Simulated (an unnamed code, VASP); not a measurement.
# One calculation of AlO, two programs

```
Al O
1.0
     2.81149    0.00000    0.00000
     0.00000    2.81149    0.00000
     0.00000    0.00000    2.81149
Al O
1 1
Direct
  0.50000 0.50000 0.50000
  0.00000 0.00000 0.00000
```

The cell was built by a generator and needn't be a form met in nature.

Alike in both runs: task single point; functional PBEsol; k mesh 6 × 6 × 6; occupations gaussian, width 0.0941 eV; no spin polarisation.

|  | VASP | unnamed code |
| --- | --- | --- |
| version | VASP 6.6.1 | unnamed code |
| potentials or method | VASP PAW PBE potentials, release 64 (Al, O) | PAW plane waves |
| plane-wave cutoff (eV) | 520 | 420 |
| valence electrons in the cell | 9 | 9 |

|  | VASP | unnamed code | unnamed code less VASP |
| --- | --- | --- | --- |
| gap on the k mesh at the Fermi level (eV) | none | none | - |
| pressure (GPa) | -9.4 | -9.3 | +0.04 |

A gap of «none» marks a metal or a gap that the smearing closes.

Caveats: the k mesh is coarse (spacing up to 0.37 Å⁻¹), so the values aren't converged; the PAW data sets were made with another functional, which shifts forces and pressure a little (VASP); an odd number of electrons without spin polarisation forces a metal; a magnetic or distorted state may lie lower.

Time and hardware:

- unnamed code: 0.57 s of wall time on 1 thread of an Arm Neoverse V1, started by `dft run input.yaml --threads 1 --pin off --max-ram 2560MiB --backend cpu --events-out ev --progress --plain --runs-dir out`.

Each time is that of a single run on a host shared with other jobs, which can slow it. A time includes anything else that the run computed. The unnamed code was a development build. These times show the scale of the cost.
